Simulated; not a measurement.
Input

```yaml
crystal:
  lattice:
    - [0.0, 1.7149289899, 1.7149289899]
    - [1.7149289899, 0.0, 1.7149289899]
    - [1.7149289899, 1.7149289899, 0.0]
  atoms:
    - { symbol: Mn, position: [0.0, 0.0, 0.0] }
hamiltonian:
  xc: lda
  pseudopotentials:
    kind: paw_fr
    paw:
      Mn: "pseudopotentials/Mn.paw"
basis:
  ecutwfc: 420
  fft_grid_basis: typed
kpoints:
  mp_grid: { grid: [16, 16, 16], shift: [0, 0, 0] }
magnetization:
  noncollinear: true
  spin_orbit: true
scf:
  occupations: { method: fermi_dirac, width: 0.1 }
```

Terminal output

```
Warning: the record states the generating functional pbe (its physics header spells it `PBE`), which answers neither for hamiltonian.xc's functional nor for the lda family's — results may be inconsistent (PPs are generated against a specific XC)
Engine: dft, aarch64-unknown-linux-gnu
Pseudopotentials: kind: paw_fr
Pseudopotential: Mn, paw_fr, valence charge 15, recommended cutoff 420 eV (normal) 
Functional definition: SPW92
  exchange = slater_x
  correlation = pw_c
non-collinear run that drives no moment, with spin-orbit: no starting moment large enough to seed its density (crystal.atoms[].spin), no starting occupations that ask for one, no magnetisation constraint and no magnetic field, so the semilocal B_xc is pinned to zero
Crystal: 1 atoms, lattice volume = 10.087 Å³
Basis set: ecut = 420 eV, 181 PW (Γ)
Bands: 24, of which v1, the nominal top of the filled ones, is band 15 counted from 1 (14 counted from 0)
Symmetry: 48 space group operations + 48 with time reversal
Magnetic group: BNS 225.117 (UNI 1619), of the structure as read, at distance tolerance 2.2e-5 Å
k-points: 145 of 4096
Projection manifold: j_resolved (fully-relativistic pseudo-atomic orbitals)
Non-local potential: Mn, projectors of the file, l = 0: 3, l = 1: 4, l = 2: 6, l = 3: 2
PAW form: soft (Blöchl's): semilocal exchange-correlation on the pseudo side does not see the compensation charge
PAW frozen core: Mn, regenerated for the run's functional, and the local potential with it (the file was generated under x = pbe(κ = 0.804, μ = 0.2195149727645171), c = pbe(β = 0.06672455060314922))
PAW one-centre angular grid: Mn, 590 points (default); XC on 64 Gauss nodes
Initial density: superposition of atomic densities (chi_scale 0.1, normalization cell)
Initial wavefunctions: pseudopotential atomic-orbital guess
Functional: x = slater, c = lda
SCF iter   1: F=—  HF=-3841.916809 eV  |F-HF|=—  |Δ(HF+E_count)|=         —  Δρ=1.51e-1  dr2=1.52e0  dr2_m=0.00e0 (ungated)  ethr=3.10e-3  |M|=0.00e0 ∫|m|=0.00e0 μB  |m|>n=0.0e0 m-floor=0.0e0 τ_xc=0.0e0  β_m=0.30  ⟨swp⟩=6.5  Hψ=9110  notcnv=0  defer=16
SCF iter   2: F=—  HF=-3841.492120 eV  |F-HF|=—  |Δ(HF+E_count)|=   4.25e-1  Δρ=2.14e-2  dr2=1.39e-2  dr2_m=0.00e0 (ungated)  ethr=3.10e-3  |M|=0.00e0 ∫|m|=0.00e0 μB  |m|>n=0.0e0 m-floor=0.0e0 τ_xc=0.0e0  β_m=0.30  ⟨swp⟩=3.8  Hψ=4158  notcnv=0  defer=164
SCF iter   3: F=—  HF=-3841.476848 eV  |F-HF|=—  |Δ(HF+E_count)|=   1.53e-2  Δρ=1.40e-2  dr2=5.82e-3  dr2_m=0.00e0 (ungated)  ethr=9.26e-5  |M|=0.00e0 ∫|m|=0.00e0 μB  |m|>n=0.0e0 m-floor=0.0e0 τ_xc=0.0e0  β_m=0.57  ⟨swp⟩=3.0  Hψ=2730  notcnv=0  defer=164
SCF iter   4: F=—  HF=-3841.467336 eV  |F-HF|=—  |Δ(HF+E_count)|=   9.51e-3  Δρ=2.62e-3  dr2=3.96e-4  dr2_m=0.00e0 (ungated)  ethr=3.88e-5  |M|=0.00e0 ∫|m|=0.00e0 μB  |m|>n=0.0e0 m-floor=0.0e0 τ_xc=0.0e0  β_m=0.79  ⟨swp⟩=2.0  Hψ=3301  notcnv=0  defer=164
SCF iter   5: F=—  HF=-3841.467450 eV  |F-HF|=—  |Δ(HF+E_count)|=   1.14e-4  Δρ=5.78e-4  dr2=1.91e-5  dr2_m=0.00e0 (ungated)  ethr=2.64e-6  |M|=0.00e0 ∫|m|=0.00e0 μB  |m|>n=0.0e0 m-floor=0.0e0 τ_xc=0.0e0  β_m=0.86  ⟨swp⟩=2.4  Hψ=2513  notcnv=0  defer=164
SCF iter   6: F=—  HF=-3841.467443 eV  |F-HF|=—  |Δ(HF+E_count)|=   6.93e-6  Δρ=3.94e-5  dr2=1.05e-7  dr2_m=0.00e0 (ungated)  ethr=1.27e-7  |M|=0.00e0 ∫|m|=0.00e0 μB  |m|>n=0.0e0 m-floor=0.0e0 τ_xc=0.0e0  β_m=0.92  ⟨swp⟩=2.5  Hψ=2433  notcnv=0  defer=164
SCF iter   7: F=-3841.467443 eV  HF=-3841.467443 eV  |F-HF|=1.08e-9  |Δ(HF+E_count)|=   1.36e-8  Δρ=4.39e-6  dr2=1.40e-9  dr2_m=0.00e0 (ungated)  ethr=6.67e-10  |M|=0.00e0 ∫|m|=0.00e0 μB  |m|>n=0.0e0 m-floor=0.0e0 τ_xc=0.0e0  ⟨swp⟩=2.6  Hψ=3693  notcnv=0
SCF 1 converged in 7 iterations: F = -3841.467443 eV  dr2 = 1.40e-9
SCF converged after 7 iterations
Magnetization: |M| = 0.0000 μB,  M = (+0.0000, +0.0000, +0.0000) μB
Absolute magnetization: 0.0000 μB (∫|m|)
  site 0: m = (+0.0000, +0.0000, +0.0000) μB, |m| = 0.0000 μB  (R = 1.00 Å)
Free energy (F): -3841.467443 eV
Harris-Foulkes:  -3841.467443 eV  (|F-HF|=1.08e-9)
Internal energy: -3841.421426 eV  (E = F + TS)
E sigma→0 (E₀):  -3841.444434 eV
Entropy (-TS):   -0.046017 eV (-46.017 meV/atom)
Fermi energy:    21.498137 eV
--- Per-component energies (eV) ---
  E_band       = -137.607074
  E_kinetic    = 311.004775
  E_local      = -1499.057501  (includes V_loc(G=0)·N_el)
  E_nonlocal   = 240.570236
  E_hartree    = 626.012807
  E_xc         = -116.185228
  E_vxc        = -149.584472  (∫ρ·V_xc dr)
  E_paw        = -1238.670628  (= ΣΔE_a)
  E_vpaw       = -292.563851  (= ΣTr[D̂ρ^β])
  E_aug_tail   = -0.000009  (compensation charges beyond the density's cutoff)
  E_ewald      = -2165.481411
  E_core_change = 0.385535  (= ΣΔE_core)
  E_smearing   = -0.046017  (= −TS)
  E_closure    = 0.000000  (closes the sum)
  Σ components = -3841.467443   (vs F -3841.467443, Δ=0.00e0)
```

The run behind this took 2.9 s of wall time on 2 threads (processor not recorded). The program was a development build.
